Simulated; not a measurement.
**What strain does to BeS (wurtzite)**

Wurtzite BeS, relaxed with r2SCAN in a plane-wave code. The symmetry is P6_3mc (No. 186, hexagonal); a = 3.434 Å, c = 5.660 Å in the conventional setting, 14.45 Å³ an atom. Be is surrounded by 4 S at 2.11–2.12 Å; S is surrounded by 4 Be at 2.11–2.12 Å.

The axes x, y and z are those of this cell:
```yaml
crystal:
  lattice:
    - [3.43411, 0.00000, 0.00000]
    - [-1.71705, 2.97403, 0.00000]
    - [0.00000, 0.00000, 5.66036]
  atoms:
    - { symbol: Be, position: [0.33333, 0.66667, 0.00051] }
    - { symbol: Be, position: [0.66667, 0.33333, 0.50051] }
    - { symbol: S, position: [0.33333, 0.66667, 0.37449] }
    - { symbol: S, position: [0.66667, 0.33333, 0.87449] }
```

Unstrained: PBE gives an indirect gap of 3.687 eV, from Γ to K; the least direct gap is 5.095 eV at Γ. With r2SCAN the valence top lies at Γ and the conduction bottom at K, 4.091 eV higher; the smallest vertical gap, at M, is 5.637 eV. The HSE06 gap is indirect, 4.651 eV (Γ to K), below the direct gap of 6.219 eV at Γ. Meshes: PBE 12×12×4, r2SCAN 12×12×4, HSE06 6×6×4. Strains are changes of length per length. After each strain the atoms were relaxed again with r2SCAN within the symmetry that the strain leaves, so tilts or polar shifts that break it weren't tested; points keep the names that they have in the unstrained zone. Simulation only: spin-unpolarised, and no claim that this is the phase found in nature.

Changes of the least gap in eV (an overlap counts as a negative gap):

| strain | volume change (%) | space group | PBE | r2SCAN | HSE06 | energy rise, r2SCAN (meV/atom) |
| --- | --- | --- | --- | --- | --- | --- |
| epitaxial +4.37 % in the xy plane, free normal strain -1.33 % | +7.5 | P6_3mc | +0.145 | +0.190 | +0.187 | 37.4 |
| uniaxial +4.46 % along z | +4.5 | P6_3mc | -0.003 | -0.008 | -0.002 | 18.4 |

Epitaxial +4.37 % in the xy plane, free normal strain -1.33 %. HSE06: the gap goes from 4.651 to 4.838 eV (+0.187 eV); the edges move from Γ → K to Γ → M; with r2SCAN the top three valence levels at Γ, grouped 2+1 from the top over 161 meV, become 1+2 over 139 meV. Stress change with r2SCAN, compression positive: xx -8.71, yy -8.71, zz -0.03 GPa.

Uniaxial +4.46 % along z, other directions held. HSE06: the gap goes from 4.651 to 4.649 eV (-0.002 eV); with r2SCAN the top three valence levels at Γ, grouped 2+1 from the top over 161 meV, become 2+1 over 406 meV. Stress change with r2SCAN, compression positive: xx -1.33, yy -1.33, zz -8.76 GPa.

The meshes of the hybrids are coarse, so their gaps aren't converged to the digits shown.

The splittings at Γ are without spin-orbit coupling, which regroups them where it is of like size or larger.

Wall times with 4 atoms in the input: PBE single point (3 runs), 1.7 to 2.9 s each; r2SCAN single point (3 runs), 4 to 6.7 s each; HSE06 single point (3 runs), 27 to 89 s each. They ran on 2 to 4 threads (processor not recorded). The times give a sense of scale, and aren't a controlled comparison. The program was a development build.
